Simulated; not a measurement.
input.yaml

```yaml
crystal:
  lattice:
    - [2.4296015321, 0.0, 0.0]
    - [0.0, 2.4296015321, 0.0]
    - [0.0, 0.0, 2.4296015321]
  atoms:
    - { symbol: Ni, position: [0.0, 0.0, 0.0], spin: 0.539 }
hamiltonian:
  xc: blyp
  pseudopotentials:
    kind: paw
    paw:
      Ni: "pseudopotentials/Ni.paw"
basis:
  ecutwfc: 420
  fft_grid_basis: typed
kpoints:
  mp_grid: { grid: [15, 15, 15], shift: [0, 0, 0] }
magnetization:
  spin_polarized: true
scf:
  occupations: { method: fermi_dirac, width: 0.05 }
  lower_state_search: "off"
output:
  stress: true
  write_density: true
  write_potential: true
  elf: true
  volumetric_format: npy
```

Output

```
Engine: dft, aarch64-unknown-linux-gnu
Pseudopotentials: kind: paw
Pseudopotential: Ni, paw, valence charge 18, recommended cutoff 420 eV (normal) 
Functional definition: BLYP
  parameter beta = 0.0042
  parameter a = 0.04918
  parameter b = 0.132
  parameter c = 0.2533
  parameter d = 0.349
  exchange = b88_x(beta = beta)
  correlation = lyp_c(a = a, b = b, c = c, d = d)
Crystal: 1 atoms, lattice volume = 14.342 Å³
Basis set: ecut = 420 eV, 257 PW (Γ), exchange–correlation on 36×36×36 points (8 copies of the dense FFT grid, shifted against one another)
Bands: 14, of which v1, the nominal top of the filled ones, is band 9 counted from 1 (8 counted from 0)
Symmetry: 48 space group operations
Space group: Pm-3m (ITA 221), of the structure as read, at distance tolerance 2.4e-5 Å
Magnetic group: BNS 221.92 (UNI 1594), of the structure as read, at distance tolerance 2.4e-5 Å
k-points: 120 of 3375
Non-local potential: Ni, projectors of the file, l = 0: 3, l = 1: 2, l = 2: 3, l = 3: 1
PAW form: soft (Blöchl's): semilocal exchange-correlation on the pseudo side does not see the compensation charge
PAW frozen core: Ni, regenerated for the run's functional, and the local potential with it (the file was generated under x = pbe(κ = 0.804, μ = 0.2195149727645171), c = pbe(β = 0.06672455060314922))
PAW one-centre angular grid: Ni, 590 points (default); XC on 64 Gauss nodes
Initial density: superposition of atomic densities (chi_scale 0.1, normalization cell)
Starting moments: Σ|m| = 0.539 μB on 1 of 1 site
Initial wavefunctions: pseudopotential atomic-orbital guess
Functional: x = b88, c = lyp
SCF iter   1: F=—  HF=-5847.978182 eV  |F-HF|=—  |Δ(HF+E_count)|=         —  Δρ=7.09e-2 (↑7.09e-2 ↓7.04e-2)  dr2=1.84e0  dr2_m=1.70e-3  M=0.450 μB ∫|m|=0.464 μB  β_m=0.30  ethr=3.10e-3  ⟨swp⟩=5.6  Hψ=17151  notcnv=0
SCF iter   2: F=—  HF=-5847.767793 eV  |F-HF|=—  |Δ(HF+E_count)|=   2.10e-1  Δρ=1.85e-2 (↑1.85e-2 ↓1.07e-2)  dr2=8.92e-2  dr2_m=6.79e-3  M=0.508 μB ∫|m|=0.519 μB  β_m=1.00  ethr=3.10e-3  ⟨swp⟩=2.6  Hψ=7421  notcnv=0  defer=111
SCF iter   3: F=—  HF=-5847.736726 eV  |F-HF|=—  |Δ(HF+E_count)|=   3.11e-2  Δρ=1.19e-2 (↑1.19e-2 ↓7.99e-3)  dr2=5.28e-2  dr2_m=8.61e-4  M=0.514 μB ∫|m|=0.536 μB  β_m=1.00  ethr=4.96e-4  ⟨swp⟩=2.0  Hψ=4631  notcnv=0  defer=111
SCF iter   4: F=—  HF=-5847.711794 eV  |F-HF|=—  |Δ(HF+E_count)|=   2.49e-2  Δρ=6.31e-3 (↑1.07e-3 ↓6.31e-3)  dr2=3.69e-3  dr2_m=1.07e-3  M=0.529 μB ∫|m|=0.557 μB  β_m=1.00  ethr=2.93e-4  ⟨swp⟩=2.9  Hψ=5458  notcnv=0  defer=111
SCF iter   5: F=—  HF=-5847.714854 eV  |F-HF|=—  |Δ(HF+E_count)|=   3.06e-3  Δρ=4.40e-3 (↑1.11e-3 ↓4.40e-3)  dr2=2.21e-3  dr2_m=4.22e-4  M=0.540 μB ∫|m|=0.570 μB  β_m=1.00  ethr=2.05e-5  ⟨swp⟩=1.5  Hψ=3989  notcnv=0  defer=111
SCF iter   6: F=—  HF=-5847.716926 eV  |F-HF|=—  |Δ(HF+E_count)|=   2.07e-3  Δρ=2.71e-3 (↑2.71e-3 ↓7.18e-4)  dr2=4.02e-4  dr2_m=3.11e-4  M=0.550 μB ∫|m|=0.581 μB  β_m=0.30  ethr=1.23e-5  ⟨swp⟩=2.0  Hψ=5550  notcnv=0  defer=111
Mixer restart at iter 6: flushing history
spin-set hold released at iteration 6 (site moments contracting): the magnetisation degrees of freedom join the quasi-Newton model from the next iteration; the mixer history was flushed
SCF iter   7: F=—  HF=-5847.718563 eV  |F-HF|=—  |Δ(HF+E_count)|=   1.64e-3  Δρ=2.49e-3 (↑2.41e-3 ↓2.49e-3)  dr2=7.53e-6  dr2_m=7.82e-4  M=0.558 μB ∫|m|=0.591 μB  β_m=0.65  ethr=2.23e-6  ⟨swp⟩=2.5  Hψ=5054  notcnv=0  defer=111
SCF iter   8: F=—  HF=-5847.720610 eV  |F-HF|=—  |Δ(HF+E_count)|=   2.05e-3  Δρ=5.52e-3 (↑5.52e-3 ↓1.22e-3)  dr2=1.67e-3  dr2_m=1.41e-3  M=0.576 μB ∫|m|=0.610 μB  β_m=0.45  ethr=4.18e-8  ⟨swp⟩=3.2  Hψ=6602  notcnv=0  defer=111
SCF iter   9: F=—  HF=-5847.721117 eV  |F-HF|=—  |Δ(HF+E_count)|=   5.07e-4  Δρ=5.32e-3 (↑2.48e-3 ↓5.32e-3)  dr2=7.58e-4  dr2_m=1.94e-3  M=0.602 μB ∫|m|=0.639 μB  β_m=0.29  ethr=4.18e-8  ⟨swp⟩=3.1  Hψ=8143  notcnv=0  defer=111
SCF iter  10: F=—  HF=-5847.721281 eV  |F-HF|=—  |Δ(HF+E_count)|=   1.64e-4  Δρ=3.69e-3 (↑1.51e-3 ↓3.69e-3)  dr2=4.27e-4  dr2_m=8.69e-4  M=0.615 μB ∫|m|=0.653 μB  β_m=0.46  ethr=4.18e-8  ⟨swp⟩=2.0  Hψ=5602  notcnv=0  defer=110
SCF iter  11: F=—  HF=-5847.721631 eV  |F-HF|=—  |Δ(HF+E_count)|=   3.50e-4  Δρ=5.35e-4 (↑1.23e-4 ↓5.35e-4)  dr2=1.45e-5  dr2_m=1.22e-5  M=0.654 μB ∫|m|=0.696 μB  β_m=0.72  ethr=4.18e-8  ⟨swp⟩=2.6  Hψ=6077  notcnv=0  defer=110
SCF iter  12: F=—  HF=-5847.721670 eV  |F-HF|=—  |Δ(HF+E_count)|=   3.91e-5  Δρ=1.39e-4 (↑1.25e-4 ↓1.39e-4)  dr2=8.45e-7  dr2_m=1.32e-6  M=0.664 μB ∫|m|=0.708 μB  β_m=0.86  ethr=4.18e-8  ⟨swp⟩=2.0  Hψ=5591  notcnv=0  defer=110
SCF iter  13: F=—  HF=-5847.721671 eV  |F-HF|=—  |Δ(HF+E_count)|=   3.28e-7  Δρ=1.19e-4 (↑1.19e-4 ↓7.53e-5)  dr2=1.68e-7  dr2_m=1.24e-6  M=0.661 μB ∫|m|=0.705 μB  β_m=0.93  ethr=4.69e-9  ⟨swp⟩=2.3  Hψ=5011  notcnv=0  defer=110
SCF iter  14: F=—  HF=-5847.721671 eV  |F-HF|=—  |Δ(HF+E_count)|=   5.89e-7  Δρ=4.53e-5 (↑4.53e-5 ↓2.87e-5)  dr2=2.41e-8  dr2_m=1.79e-7  M=0.662 μB ∫|m|=0.706 μB  β_m=0.96  ethr=5.56e-10  ⟨swp⟩=10.3  Hψ=22646  notcnv=0
SCF iter  15: F=-5847.721671 eV  HF=-5847.721671 eV  |F-HF|=3.02e-10  |Δ(HF+E_count)|=   9.23e-8  Δρ=4.72e-6 (↑4.72e-6 ↓3.67e-6)  dr2=1.28e-10  dr2_m=2.28e-9  M=0.663 μB ∫|m|=0.707 μB  ethr=1.34e-10  ⟨swp⟩=7.4  Hψ=17960  notcnv=0
SCF 1 converged in 15 iterations: F = -5847.721671 eV  dr2 = 1.28e-10
SCF converged after 15 iterations
Magnetization: 0.6631 μB (9.3315 up, 8.6685 down)
Absolute magnetization: 0.7073 μB (∫|ρ↑−ρ↓|, with the PAW one-centre terms)
Spin contamination: 0.0049 ħ² per cell (⟨S²⟩ above its minimum at these occupations)
Per-site moments (μB) at R_I (Å): [(0.6832249170113626, 1.00221063199125)]
Free energy (F): -5847.721671 eV
Harris-Foulkes:  -5847.721671 eV  (|F-HF|=3.02e-10)
Internal energy: -5847.701484 eV  (E = F + TS)
E sigma→0 (E₀):  -5847.711578 eV
Entropy (-TS):   -0.020187 eV (-20.187 meV/atom)
Fermi energy:    13.058718 eV
--- Per-component energies (eV) ---
  E_band       = -366.284543
  E_kinetic    = 281.809985
  E_local      = -3981.422886  (includes V_loc(G=0)·N_el)
  E_nonlocal   = 635.017185
  E_hartree    = 1667.005723
  E_xc         = -81.653958
  E_vxc        = -104.889671  (∫ρ·V_xc dr)
  E_paw        = -1644.276672  (= ΣΔE_a)
  E_vpaw       = -530.810263  (= ΣTr[D̂ρ^β])
  E_aug_tail   = 0.000532  (compensation charges beyond the density's cutoff)
  E_ewald      = -2724.185229
  E_core_change = 0.003837  (= ΣΔE_core)
  E_smearing   = -0.020187  (= −TS)
  E_closure    = -0.000000  (closes the sum)
  Σ components = -5847.721671   (vs F -5847.721671, Δ=0.00e0)
--- Stress (GPa, compression-positive) ---
       -7.198241       0.000000       0.000000
       -0.000000      -7.198241       0.000000
        0.000000       0.000000      -7.198241
  P = ⅓ Tr σ = -7.1982 GPa (-71.982 kbar)
--- Band table (eV; the first three rows and the last of 240) ---
  k-point 0 ↑: bands = ["-89.9710", "-50.3761", "-50.3761", "-50.3761", "5.8954", "9.8907", "9.8907", "12.5570", "12.5570", "12.5570", "30.8982", "30.8982", "30.8982", "34.5371"]
  k-point 1 ↑: bands = ["-89.9704", "-50.3827", "-50.3756", "-50.3756", "6.0150", "9.9050", "9.9398", "12.5176", "12.5176", "12.5602", "29.3269", "31.0552", "31.0552", "34.5816"]
  k-point 2 ↑: bands = ["-89.9684", "-50.4012", "-50.3741", "-50.3741", "6.3672", "9.9456", "10.0846", "12.4078", "12.4078", "12.5692", "26.7498", "31.5166", "31.5166", "34.7161"]
  k-point 119 ↓: bands = ["-89.0936", "-49.6914", "-49.6913", "-49.6913", "10.7973", "10.8329", "10.8329", "13.9163", "13.9163", "22.9416", "23.6366", "23.6366", "26.7765", "29.4211"]
```

The BLYP equation of state behind this took 4 s of wall time on 2 threads of Arm Neoverse V1. The host was shared, and the program was a development build.
